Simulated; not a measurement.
## Phonon spectrum of AlH₃

Method: DFT PBE, scalar-relativistic, plane waves, PAW. Plane waves to 420 eV; Γ-centred k mesh 6×6×8; fixed occupations. No spin polarisation. Phonons by linear response, acoustic sum rule imposed.

Equilibrium structure at this level:
```
CELL_PARAMETERS angstrom
4.71866 0.00000 0.00000
0.00000 4.71866 0.00000
0.00000 0.00000 3.43059
ATOMIC_POSITIONS crystal
Al 0.00000 0.00000 0.00000
Al 0.50000 0.50000 0.00000
H 0.68888 0.18888 0.00000
H 0.81112 0.68888 0.00000
H 0.00000 0.00000 0.50000
H 0.31112 0.81112 0.00000
H 0.18888 0.31112 0.00000
H 0.50000 0.50000 0.50000
```

It was reached by relaxing an invented guess, and it needn't be the stable form of this composition. The q mesh is coarse, so values between its points are rough.

Force constants from linear response on a 2×2×2 q mesh.

Q: Is the structure dynamically stable on this mesh?

A: No: at q = (0.000, 0.000, -0.500) a mode is imaginary, 244i cm⁻¹.

Q: Give the frequencies (cm⁻¹; i marks imaginary ones) at the irreducible q points, in fractions of the reciprocal vectors, the Γ row without the LO field.

A:
| q | star | frequencies |
| --- | --- | --- |
| 0.000 0.000 0.000 | 1 | 0 0 0 184 301 301 540 554 573 573 622 666 666 723 723 753 753 982 1487 1773 1773 1815 1822 2003 |
| 0.000 0.000 -0.500 | 1 | 244i 244i 145 145 352 354 354 425 554 639 639 656 750 750 831 873 873 974 1525 1533 1775 1775 1998 2080 |
| 0.000 -0.500 0.000 | 2 | 144 144 211 211 247 247 599 599 632 632 644 644 679 679 715 715 936 936 1674 1674 1819 1819 1978 1978 |
| 0.000 -0.500 -0.500 | 2 | 260 260 286 286 289 289 315 315 505 505 680 680 817 817 858 858 900 900 1609 1609 1673 1673 2051 2051 |
| -0.500 -0.500 0.000 | 1 | 140 140 143 143 320 320 581 581 582 582 655 655 706 706 765 765 923 923 1776 1776 1819 1819 1929 1929 |
| -0.500 -0.500 -0.500 | 1 | 215i 215i 183 183 356 356 375 375 652 652 737 737 773 773 879 879 889 889 1450 1450 1777 1777 2033 2033 |

Cost: the PBE phonon run behind this needed 5.5 min on one thread of Intel Xeon Platinum 8259CL (Skylake/Cascade Lake), with a peak memory of 0.84 GiB. The command was `dft run input.yaml --threads 1 --pin off --max-ram 2560MiB --backend cpu --events-out ev --progress --plain --runs-dir out`. The host was shared, and the program was a development build.
